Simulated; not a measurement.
**linear B chain: period, moment and channels by functional**

Wanted: the relaxed geometry and the open channels of the linear B chain, by several methods.

Calculated with an electronic-structure code; DFT PBE, plane waves, PAW; relaxation of a chain's period, in the first sound run; inputs show where later runs differ.

### 1. The starting structure

The cell holds 1 atom: 1 B. Its edges and angles: a = 7.500 Å, b = 7.500 Å, c = 1.562 Å, α = 90.0°, β = 90.0°, γ = 90.0°. Vacuum lies along a and b. The structure's axis is c.

Structure file:

```cif
data_structure
_symmetry_space_group_name_H-M 'P 1'
_symmetry_Int_Tables_number 1
_cell_length_a 7.5000
_cell_length_b 7.5000
_cell_length_c 1.5624
_cell_angle_alpha 90.000
_cell_angle_beta 90.000
_cell_angle_gamma 90.000
_cell_volume 87.89
loop_
_atom_site_label
_atom_site_type_symbol
_atom_site_fract_x
_atom_site_fract_y
_atom_site_fract_z
_atom_site_occupancy
B1 B 0.50000 0.50000 0.00000 1
```

### 2. The relaxed wire, level PBE, cutoff 420 eV

Band widths follow the bond lengths, so the chain is relaxed first. The atoms and the third cell vector are free; the box across stays fixed as vacuum. Moments are seeded so that a magnetic state can form if it lies lower. A Fermi-Dirac smearing is set since the result may be a metal. The pressure printed is a third of the stress's trace over the whole box, vacuum included; only the stress along the axis is relaxed.

Input file input.yaml:

```yaml
crystal:
  lattice:
    - [7.5, 0.0, 0.0]
    - [0.0, 7.5, 0.0]
    - [0.0, 0.0, 1.5624]
  atoms:
    - { symbol: B, position: [0.5, 0.5, 0.0], spin: 0.3 }
magnetization:
  spin_polarized: true
kpoints:
  mp_grid: { grid: [1, 1, 52] }
scf:
  occupations: { method: fermi_dirac, width: 0.05 }
hamiltonian:
  xc: pbe
relax:
  cell: { fix: [a, b, alpha, beta, gamma] }
  max_steps: 60
```

Run with:

```console
$ dft run input.yaml --threads 4 --pin off --max-ram 8192MiB --backend cpu --events-out ev --progress --plain --runs-dir out
```

Numbers of over 12 decimals in the logs are rounded to 6 here.

Output:

```text
Engine: dft, aarch64-unknown-linux-gnu
Pseudopotentials: kind: paw
Pseudopotential: B, paw, valence charge 3, recommended cutoff 420 eV (normal), B.paw
Functional definition: PBE
  parameter kappa = 0.804
  parameter beta = 0.066725
  exchange = pbe_x(kappa = kappa, mu = beta*pi^2/3)
  correlation = pbe_c(beta = beta)
Crystal: 1 atoms, lattice volume = 87.885 Å³
Basis set: ecut = 420 eV, 1733 PW (Γ), exchange–correlation on 108×108×24 points (8 copies of the dense FFT grid, shifted against one another)
Bands: 6, of which v1, the nominal top of the filled ones, is band 2 counted from 1 (1 counted from 0)
Symmetry: 16 space group operations
Space group: P4/mmm (ITA 123), of the structure as read, at distance tolerance 4.4e-5 Å
Magnetic group: BNS 123.339 (UNI 999), of the structure as read, at distance tolerance 4.4e-5 Å
k-points: 27 of 52
Non-local potential: B, projectors of the file, l = 0: 2, l = 1: 2, l = 2: 1
PAW form: soft (Blöchl's): semilocal exchange-correlation on the pseudo side does not see the compensation charge
PAW one-centre angular grid: B, 110 points (default); XC on 64 Gauss nodes
Initial density: superposition of atomic densities (neutral atoms: chi_scale 0, normalization atom)
Starting moments: Σ|m| = 0.3 μB on 1 of 1 site
Initial wavefunctions: pseudopotential atomic-orbital guess
Functional: x = pbe(κ = 0.804, μ = 0.219515), c = pbe(β = 0.066725)
SCF iter   1: F=—  HF=-154.910831 eV  |F-HF|=—  |Δ(HF+E_count)|=         —  Δρ=2.35e-2 (↑1.93e-2 ↓2.35e-2)  dr2=1.64e0  dr2_m=9.03e-3  M=0.125 μB ∫|m|=0.125 μB  β_m=0.30  ethr=3.10e-3  ⟨swp⟩=6.3  Hψ=2914  notcnv=0
preconditioner: auto → none  [insulator: Δε(μ)=0.137 eV  Ē_g=14.159 eV  σ=0.050 eV  W_gap=0.59  n_scr=8 (ndim 8)  ℏωp=6.9 eV  f_vac=0.588  D(μ)=0.56/eV (n_scr^D=4)  ε∞_Penn≈1.2]
SCF iter   2: F=—  HF=-154.428821 eV  |F-HF|=—  |Δ(HF+E_count)|=   4.82e-1  Δρ=1.45e-2 (↑1.14e-2 ↓1.45e-2)  dr2=5.24e-1  dr2_m=6.09e-3  M=0.107 μB ∫|m|=0.107 μB  β_m=0.30  ethr=3.10e-3  ⟨swp⟩=2.4  Hψ=1041  notcnv=0  defer=20
preconditioner: auto → LDOS  [metal: Δε(μ)=0.079 eV  Ē_g=13.345 eV  σ=0.050 eV  W_gap=0.38  n_scr=8 (ndim 8)  ℏωp=6.9 eV  f_vac=0.620  D(μ)=0.70/eV (n_scr^D=8)]
spin=Collinear: LDOS preconditioning applied to the charge; magnetization (m = ρ↑ − ρ↓) channel mixes plain (no charge-response kernel on spin).
SCF iter   3: F=—  HF=-154.228682 eV  |F-HF|=—  |Δ(HF+E_count)|=   2.00e-1  Δρ=3.81e-3 (↑3.81e-3 ↓3.08e-3)  dr2=1.64e-2  dr2_m=4.26e-3  M=0.085 μB ∫|m|=0.086 μB  β_m=0.30  ethr=3.10e-3  ⟨swp⟩=2.8  Hψ=633  notcnv=0  defer=20
SCF iter   4: F=—  HF=-154.228725 eV  |F-HF|=—  |Δ(HF+E_count)|=   4.31e-5  Δρ=2.69e-3 (↑2.69e-3 ↓2.53e-3)  dr2=5.83e-3  dr2_m=2.83e-3  M=0.067 μB ∫|m|=0.068 μB  β_m=0.30  ethr=5.46e-4  ⟨swp⟩=2.0  Hψ=598  notcnv=0  defer=33
SCF iter   5: F=—  HF=-154.230470 eV  |F-HF|=—  |Δ(HF+E_count)|=   1.74e-3  Δρ=1.64e-3 (↑1.64e-3 ↓1.54e-3)  dr2=1.67e-4  dr2_m=1.89e-3  M=0.051 μB ∫|m|=0.052 μB  β_m=0.30  ethr=1.94e-4  ⟨swp⟩=2.0  Hψ=486  notcnv=0  defer=33
SCF iter   6: F=—  HF=-154.232353 eV  |F-HF|=—  |Δ(HF+E_count)|=   1.88e-3  Δρ=1.30e-3 (↑1.30e-3 ↓1.29e-3)  dr2=5.03e-5  dr2_m=1.30e-3  M=0.039 μB ∫|m|=0.039 μB  β_m=0.30  ethr=5.56e-6  ⟨swp⟩=2.6  Hψ=480  notcnv=0  defer=33
SCF iter   7: F=—  HF=-154.233660 eV  |F-HF|=—  |Δ(HF+E_count)|=   1.31e-3  Δρ=1.04e-3 (↑1.04e-3 ↓1.04e-3)  dr2=6.24e-7  dr2_m=8.71e-4  M=0.029 μB ∫|m|=0.030 μB  β_m=0.30  ethr=1.68e-6  ⟨swp⟩=2.0  Hψ=593  notcnv=0  defer=33
SCF iter   8: F=—  HF=-154.234399 eV  |F-HF|=—  |Δ(HF+E_count)|=   7.39e-4  Δρ=8.44e-4 (↑8.44e-4 ↓8.44e-4)  dr2=2.11e-7  dr2_m=5.73e-4  M=0.022 μB ∫|m|=0.023 μB  β_m=0.30  ethr=2.08e-8  ⟨swp⟩=3.0  Hψ=464  notcnv=0  defer=33
Mixer restart at iter 8: flushing history
spin-set hold released at iteration 8 (site moments contracting): the magnetisation degrees of freedom join the quasi-Newton model from the next iteration; the mixer history was flushed
SCF iter   9: F=—  HF=-154.234901 eV  |F-HF|=—  |Δ(HF+E_count)|=   5.02e-4  Δρ=6.77e-4 (↑6.77e-4 ↓6.77e-4)  dr2=1.22e-7  dr2_m=3.70e-4  M=0.017 μB ∫|m|=0.018 μB  β_m=0.53  ethr=7.04e-9  ⟨swp⟩=3.1  Hψ=461  notcnv=0  defer=33
SCF iter  10: F=—  HF=-154.235810 eV  |F-HF|=—  |Δ(HF+E_count)|=   9.09e-4  Δρ=1.01e-4 (↑1.01e-4 ↓1.01e-4)  dr2=8.19e-10  dr2_m=8.21e-6  M=0.003 μB ∫|m|=0.003 μB  β_m=0.80  ethr=4.06e-9  ⟨swp⟩=3.8  Hψ=534  notcnv=0  defer=33
SCF iter  11: F=—  HF=-154.235841 eV  |F-HF|=—  |Δ(HF+E_count)|=   3.10e-5  Δρ=2.30e-5 (↑2.29e-5 ↓2.30e-5)  dr2=9.00e-11  dr2_m=4.24e-7  M=0.001 μB ∫|m|=0.001 μB  β_m=0.90  ethr=2.73e-11  ⟨swp⟩=5.1  Hψ=796  notcnv=0
SCF iter  12: F=—  HF=-154.235842 eV  |F-HF|=—  |Δ(HF+E_count)|=   1.41e-6  Δρ=5.20e-7 (↑5.20e-7 ↓5.07e-7)  dr2=1.09e-12  dr2_m=2.12e-10  M=0.000 μB ∫|m|=0.000 μB  β_m=0.95  ethr=3.00e-12  ⟨swp⟩=4.6  Hψ=744  notcnv=0
SCF iter  13: F=-154.235842 eV  HF=-154.235842 eV  |F-HF|=3.98e-12  |Δ(HF+E_count)|=  9.54e-10  Δρ=4.39e-8 (↑3.39e-8 ↓4.39e-8)  dr2=1.47e-13  dr2_m=1.21e-12  M=0.000 μB ∫|m|=0.000 μB  ethr=1.00e-12  ⟨swp⟩=3.0  Hψ=589  notcnv=0
WARN: the starting moments were not kept: the SCF closed with an absolute magnetisation of 5.6e-7 μB, where they sum to 0.3 μB in size (1 site). That is at most 0.1 of that sum. Measured as dr2_m measures the in/out step, that magnetisation stands 6.6e-14 eV from none, at or under the dr2_threshold of 1.0e-7 eV: it is no larger than a step whose dr2_m would equal this threshold. The system may hold no moment; this SC [...]
SCF 1 converged in 13 iterations: F = -154.235842 eV  dr2 = 1.47e-13
  greatest PAW one-centre occupation: 0.592 electrons in one spin orbital (limit 2), on the B atom at site 0 (counted from 0), in its partial waves of l = 0
relax step   1: F+E_penalty+E_count = -154.23584231 eV  Δ(F+E_penalty+E_count) = +0.000e0 eV  max|allowed force component| = 0.000e0 eV/Å  Δτ_max = 0.0000 Å  P = -0.327 GPa  Ω = 87.885 Å³  fix = [a, b, alpha, beta, gamma]  reactions: a +0.061, b +0.061 GPa  (13 SCF iters, dr2 threshold 1.00e-7 eV, accepted)
Crystal: 1 atoms, lattice volume = 87.414 Å³
Basis set: ecut = 420 eV, 1725 PW (Γ), exchange–correlation on 108×108×24 points (8 copies of the dense FFT grid, shifted against one another)
Initial density: handed on by an earlier stage of this run
Starting moments: Σ|m| = 0.3 μB on 1 of 1 site; this step starts from the density that it was given
Initial wavefunctions: those handed on with the density
iter 1 solved again at ethr=1.62e-5 eV; its pass at ethr=3.10e-3 eV (dr2=4.87e-4 eV) is discarded
[...]
Crystal: 1 atoms, lattice volume = 87.134 Å³
iter 1 solved again at ethr=5.92e-6 eV; its pass at ethr=3.10e-3 eV (dr2=1.77e-4 eV) is discarded
SCF iter   1: F=—  HF=-154.238648 eV  |F-HF|=—  |Δ(HF+E_count)|=         —  Δρ=2.31e-4 (↑2.09e-4 ↓2.31e-4)  dr2=2.06e-4  dr2_m=2.11e-7  M=0.000 μB ∫|m|=0.000 μB  β_m=0.30  ethr=5.92e-6  ⟨swp⟩=2.0  Hψ=3394  notcnv=0
preconditioner: auto → none  [insulator: Δε(μ)=0.287 eV  Ē_g=12.595 eV  σ=0.050 eV  W_gap=0.89  n_scr=8 (ndim 8)  ℏωp=6.9 eV  f_vac=0.647  D(μ)=0.31/eV (n_scr^D=0)  ε∞_Penn≈1.3]
SCF iter   2: F=—  HF=-154.238581 eV  |F-HF|=—  |Δ(HF+E_count)|=   6.70e-5  Δρ=1.31e-4 (↑1.16e-4 ↓1.31e-4)  dr2=5.60e-5  dr2_m=1.17e-7  M=0.000 μB ∫|m|=0.000 μB  β_m=0.47  ethr=5.92e-6  ⟨swp⟩=1.4  Hψ=375  notcnv=0
SCF iter   3: F=—  HF=-154.238557 eV  |F-HF|=—  |Δ(HF+E_count)|=   2.43e-5  Δρ=1.61e-5 (↑1.47e-5 ↓1.61e-5)  dr2=3.00e-7  dr2_m=1.68e-8  M=0.000 μB ∫|m|=0.000 μB  β_m=0.68  ethr=1.87e-6  ⟨swp⟩=2.0  Hψ=405  notcnv=0
iter 4 did not close the SCF: its close was put off for a magnetic moment that had not settled (scf_convergence_deferred on its scf_iter line)
SCF iter   4: F=-154.238557 eV  HF=-154.238557 eV  |F-HF|=1.81e-9  |Δ(HF+E_count)|=   5.38e-9  Δρ=1.73e-6 (↑1.73e-6 ↓1.39e-6)  dr2=2.15e-9  dr2_m=7.95e-10  M=0.000 μB ∫|m|=0.000 μB  β_m=0.84  ethr=3.33e-9  ⟨swp⟩=4.0  Hψ=747  notcnv=0
iter 5 did not close the SCF: its close was put off for a magnetic moment that had not settled (scf_convergence_deferred on its scf_iter line)
SCF iter   5: F=-154.238557 eV  HF=-154.238557 eV  |F-HF|=1.33e-10  |Δ(HF+E_count)|=   2.41e-9  Δρ=2.97e-7 (↑2.97e-7 ↓2.77e-7)  dr2=9.51e-12  dr2_m=6.21e-11  M=0.000 μB ∫|m|=0.000 μB  β_m=0.92  ethr=7.17e-11  ⟨swp⟩=1.2  Hψ=905  notcnv=0
SCF iter   6: F=-154.238557 eV  HF=-154.238557 eV  |F-HF|=3.24e-12  |Δ(HF+E_count)|=  1.88e-10  Δρ=4.59e-8 (↑4.10e-8 ↓4.59e-8)  dr2=2.54e-13  dr2_m=1.45e-12  M=0.000 μB ∫|m|=0.000 μB  ethr=1.00e-12  ⟨swp⟩=1.0  Hψ=899  notcnv=0
the starting moments were not kept: the SCF closed with an absolute magnetisation of 1.1e-6 μB, where they sum to 0.3 μB in size (1 site). That is at most 0.1 of that sum. Measured as dr2_m measures the in/out step, that magnetisation stands 3.3e-13 eV from none, at or under the dr2_threshold of 1.0e-7 eV: it is no larger than a step whose dr2_m would equal this threshold.
SCF 3 converged in 6 iterations: F = -154.238557 eV  dr2 = 2.54e-13
  greatest PAW one-centre occupation: 0.598 electrons in one spin orbital (limit 2), on the B atom at site 0 (counted from 0), in its partial waves of l = 0
relax step   3: F+E_penalty+E_count = -154.23855667 eV  Δ(F+E_penalty+E_count) = -3.991e-4 eV  max|allowed force component| = 0.000e0 eV/Å  Δτ_max = 0.0000 Å  P = +0.045 GPa  Ω = 87.134 Å³  energy of the carried Pulay correction = +1.264e-4 eV  fix = [a, b, alpha, beta, gamma]  reactions: a +0.062, b +0.062 GPa  (6 SCF iters, dr2 threshold 1.00e-7 eV, accepted)
Initial wavefunctions: pseudopotential atomic-orbital guess (no wavefunctions were taken with the density)
iter 1 solved again at ethr=3.92e-7 eV; its pass at ethr=3.10e-3 eV (dr2=1.18e-5 eV) is discarded
SCF iter   1: F=—  HF=-154.238446 eV  |F-HF|=—  |Δ(HF+E_count)|=         —  Δρ=6.34e-6 (↑6.34e-6 ↓6.33e-6)  dr2=1.37e-8  dr2_m=1.44e-12  M=0.000 μB ∫|m|=0.000 μB  β_m=0.30  ethr=3.92e-7  ⟨swp⟩=3.1  Hψ=3810  notcnv=0
eigensolver tolerance schedule: the retry pair's looser diagonalisation over-reported the residual by 857.92 of it (diagonalisation noise at 0.12 of the residual, at the tolerance the schedule requests for it); recorded, not acted on — ethr = c·dr2/N_el stays at c = 1.0e-1
preconditioner: auto → none  [insulator: Δε(μ)=0.288 eV  Ē_g=12.576 eV  σ=0.050 eV  W_gap=0.89  n_scr=8 (ndim 8)  ℏωp=6.9 eV  f_vac=0.648  D(μ)=0.31/eV (n_scr^D=0)  ε∞_Penn≈1.3]
SCF iter   2: F=—  HF=-154.238446 eV  |F-HF|=—  |Δ(HF+E_count)|=   2.74e-7  Δρ=4.47e-6 (↑4.47e-6 ↓4.46e-6)  dr2=6.77e-9  dr2_m=9.04e-13  M=0.000 μB ∫|m|=0.000 μB  β_m=0.65  ethr=4.56e-10  ⟨swp⟩=2.3  Hψ=432  notcnv=0
SCF iter   3: F=—  HF=-154.238446 eV  |F-HF|=—  |Δ(HF+E_count)|=   3.17e-8  Δρ=1.08e-7 (↑1.08e-7 ↓1.04e-7)  dr2=3.83e-11  dr2_m=5.55e-14  M=0.000 μB ∫|m|=0.000 μB  β_m=0.58  ethr=2.26e-10  ⟨swp⟩=2.1  Hψ=406  notcnv=0
SCF iter   4: F=-154.238446 eV  HF=-154.238446 eV  |F-HF|=2.16e-12  |Δ(HF+E_count)|=  1.58e-10  Δρ=4.23e-8 (↑4.23e-8 ↓3.88e-8)  dr2=3.72e-12  dr2_m=2.61e-14  M=0.000 μB ∫|m|=0.000 μB  ethr=1.00e-12  ⟨swp⟩=5.4  Hψ=860  notcnv=0
the starting moments were not kept: the SCF closed with an absolute magnetisation of 1.5e-7 μB, where they sum to 0.3 μB in size (1 site). That is at most 0.1 of that sum. Measured as dr2_m measures the in/out step, that magnetisation stands 6.0e-15 eV from none, at or under the dr2_threshold of 1.0e-11 eV: it is no larger than a step whose dr2_m would equal this threshold.
SCF 4 converged in 4 iterations: F = -154.238446 eV  dr2 = 3.72e-12
relax step   4: F+E_penalty+E_count = -154.23844643 eV  Δ(F+E_penalty+E_count) = +1.102e-4 eV  max|allowed force component| = 0.000e0 eV/Å  Δτ_max = 0.0000 Å  P = +0.043 GPa  Ω = 87.134 Å³  fix = [a, b, alpha, beta, gamma]  reactions: a +0.061, b +0.061 GPa  stress off target by 7.02e-3 GPa on what of the cell is left free  SCF on the basis re-selected at this cell (its energy is not comparable with the rows above)  (4 SCF iters)
basis re-selected at this cell: Δ(F+E_penalty+E_count) = +1.102e-4 eV, ΔP = -0.002 GPa vs the last step (what re-selecting the basis moved, of the pressure what is left beyond the Pulay correction that the steps carried, after the strain that the cell walked since its last selection, with what the two solves' SCF thresholds leave and, on support functions, any second-order correction that the steps lacked; it is no measure of the basis error at this ecutwfc). This SCF's stress stands 7.02e-3 GPa from its target on what of the cell is left free (relax.cell.stress_tol is 5.00e-2 GPa) and its largest allowed force component is 0.00e0 eV/Å (relax.f_tol is 1.00e-2 eV/Å): [rest of the remark cut]
SCF converged after 4 iterations
Magnetization: 0.0000 μB (1.5000 up, 1.5000 down)
Absolute magnetization: 0.0000 μB (∫|ρ↑−ρ↓|, with the PAW one-centre terms)
Spin contamination: 0.0000 ħ² per cell (⟨S²⟩ above its minimum at these occupations)
Per-site moments (μB) at R_I (Å): [(2.357552944001209e-8, 0.638982)]
Free energy (F): -154.238446 eV
Harris-Foulkes:  -154.238446 eV  (|F-HF|=2.16e-12)
Internal energy: -154.235215 eV  (E = F + TS)
E sigma→0 (E₀):  -154.236831 eV
Entropy (-TS):   -0.003232 eV (-3.232 meV/atom)
Fermi energy:    -4.521076 eV
--- Per-component energies (eV) ---
  E_band       = -25.423237
  E_kinetic    = 43.758101
  E_local      = -186.356920  (includes V_loc(G=0)·N_el)
  E_nonlocal   = 13.572526
  E_hartree    = 70.550116
  E_xc         = -29.654254
  E_vxc        = -34.684663  (∫ρ·V_xc dr)
  E_paw        = -78.720908  (= ΣΔE_a)
  E_vpaw       = -2.812531  (= ΣTr[D̂ρ^β])
  E_aug_tail   = -0.000003  (compensation charges beyond the density's cutoff)
  E_ewald      = 12.616128
  E_smearing   = -0.003232  (= −TS)
  E_closure    = -0.000000  (closes the sum)
  Σ components = -154.238446   (vs F -154.238446, Δ=0.00e0)
--- Forces (eV/Å), atoms counted from 1 ---
  atom   1  B      0.00000000    -0.00000000     0.00000000
  max |Σ_I F_I| component: 7.89e-31 eV/Å
--- Stress (GPa, compression-positive) ---
        0.061141       0.000000       0.000000
        0.000000       0.061141       0.000000
        0.000000       0.000000       0.007015
  P = ⅓ Tr σ = 0.0431 GPa (0.431 kbar)
--- Relaxed structure (3 steps of the walk, 3 accepted, 1 SCFs on fresh bases) ---
  F+E_penalty+E_count = -154.23844643 eV   max|allowed force component| = 0.000e0 eV/Å   (the final SCF, on the basis selected at the relaxed cell)
  cell:  # Å, volume = 87.1339 Å³
    - [7.5, 0.0, 0.0]
    - [0.0, 7.5, 0.0]
    - [0.0, 0.0, 1.549048]
  atoms:
    - { symbol: B, position: [0.5, 0.5, 0.0] }
```

It took 2.8 s on 4 threads of Arm Neoverse V1, shared host; peak memory 0.32 GiB; 9.8 s of CPU time.

Step by step:

| step | energy less that of the first step (eV) | largest force component (eV/Å) | pressure (GPa) | volume (Å³) |
| --- | --- | --- | --- | --- |
| 1 | 0.0000 | 0.0000 | -0.33 | 87.89 |
| 2 | -0.0023 | 0.0000 | -0.10 | 87.41 |
| 3 | -0.0027 | 0.0000 | 0.05 | 87.13 |
| 4* | -0.0026 | 0.0000 | 0.04 | 87.13 |

Relaxation steps marked * repeat the geometry before them on a plane-wave basis chosen anew for their cell, so energy and pressure can jump there.

| cell as run | before | after | change |
| --- | --- | --- | --- |
| c (Å) | 1.562 | 1.549 | -0.9 % |

The relaxed structure:

```xyz
1
Lattice="7.5000 0.0000 0.0000 0.0000 7.5000 0.0000 0.0000 0.0000 1.5490" Properties=species:S:1:pos:R:3
B     3.7500    3.7500    0.0000
```

This step gave:

- energy at zero smearing: -154.2368 eV
- cell length along the wire: 1.549 Å

The cell's length comes to 1.549 Å with no moment.

[end of part 1 of 3]

[Logs are printed without paths, hosts, clocks, repeated set-up lines and the standing remarks that a program may print on its own settings, such as how far it seeks lower states.]

[Hosts, paths, dates, database ids (printed as entryN), source tags and the programs' standing remarks are cut or masked in the printed files.]
